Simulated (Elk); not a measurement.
Band table of W (fcc type)

```
cell (Å)
  0.0000 1.9652 1.9652
  1.9652 0.0000 1.9652
  1.9652 1.9652 0.0000
atom  nuclear charge  fractional position
  1  74.00  0.0000 0.0000 0.0000
```

This is a prototype cell at a chosen volume, and whether it is the ground state is a separate question.

All numbers are PBE results (scalar-relativistic) from Elk 11.2.3 (with local patches), with a Γ-centred 17×17×17 k mesh, Fermi–Dirac smearing of 0.054 eV, R·Kmax = 7.5, lmax = 8, sphere radii W 2.43 bohr, no spin polarisation. Methods: all-electron APW+lo with Dirac cores.

This run: fcc structure.

Spin–orbit coupling is left out of the bands (the Dirac cores keep it), which matters for the heavy atoms. Elk's basis wasn't converged run by run.

Path points, in fractions of the reciprocal vectors: Γ (0.000, 0.000, 0.000), X (0.500, 0.000, 0.500), U (0.625, 0.250, 0.625), K (0.375, 0.375, 0.750), L (0.500, 0.500, 0.500), W (0.500, 0.250, 0.750). The distance column jumps between branches of the path. Levels in eV from the Fermi level; bands 12 to 17, counted from the lowest band of the run. The gap is zero.

```
# k(1/Å) point b12 b13 b14 b15 b16 b17
0.000 Γ -9.40 -0.68 -0.68 -0.68 2.83 2.83
0.228 - -9.08 -1.02 -0.48 -0.48 2.41 2.94
0.457 - -8.15 -1.84 0.12 0.12 1.35 3.27
0.685 - -6.87 -2.81 0.21 1.11 1.11 3.76
0.913 - -5.82 -3.73 -0.20 2.42 2.42 4.37
1.142 - -5.64 -4.44 0.84 3.99 3.99 4.96
1.370 - -5.92 -4.88 2.60 5.44 5.62 5.62
1.599 X -6.07 -5.04 3.54 5.61 6.48 6.48
1.787 - -5.89 -4.86 2.68 5.10 6.33 7.51
1.975 - -5.43 -4.34 1.28 4.00 5.88 9.39
2.164 U -4.84 -3.58 -0.02 2.87 5.16 8.33
3.143 K -4.84 -3.58 -0.02 2.87 5.16 8.33
3.355 - -4.11 -2.92 -1.18 1.82 4.20 7.66
3.567 - -3.74 -2.59 -1.97 1.14 3.15 7.76
3.779 - -4.53 -2.35 -1.78 0.85 2.12 6.98
3.990 - -5.82 -2.36 -0.88 0.95 1.17 5.24
4.202 - -7.17 -2.01 -0.25 0.39 1.40 3.71
4.414 - -8.33 -1.45 -0.20 -0.20 2.00 2.95
4.626 - -9.12 -0.92 -0.56 -0.52 2.59 2.82
4.838 Γ -9.40 -0.68 -0.68 -0.68 2.83 2.83
5.069 - -9.07 -0.94 -0.53 -0.53 2.69 2.69
5.300 - -8.17 -1.45 -0.22 -0.22 2.50 2.50
5.530 - -7.04 -1.70 -0.20 -0.20 2.91 2.91
5.761 - -6.27 -1.11 -0.50 -0.50 3.98 3.98
5.992 - -6.06 -0.81 -0.81 0.18 5.12 5.12
6.223 L -6.05 -0.93 -0.93 0.91 5.63 5.63
6.411 - -5.82 -1.26 -0.73 0.61 5.56 6.11
6.599 - -5.20 -2.03 -0.15 -0.09 5.34 7.26
6.788 - -4.32 -2.86 -0.89 0.73 5.03 8.65
6.976 - -3.55 -3.36 -1.57 1.49 5.06 9.95
7.165 - -3.99 -2.54 -2.02 1.55 5.89 10.21
7.353 W -4.14 -2.17 -2.17 1.37 6.47 11.33
7.553 - -4.54 -3.38 -0.71 2.06 6.49 10.57
7.753 - -5.29 -4.29 0.91 3.55 6.48 9.07
7.953 - -5.86 -4.85 2.56 4.99 6.48 7.45
8.152 X -6.07 -5.04 3.54 5.61 6.48 6.48
```

Time and hardware: the Elk run behind this took 32 s (wall time) on one thread of Intel Xeon Platinum 8488C (Sapphire Rapids). Command: `OMP_NUM_THREADS=1 elk`. The host was shared with other jobs, which can slow a run.
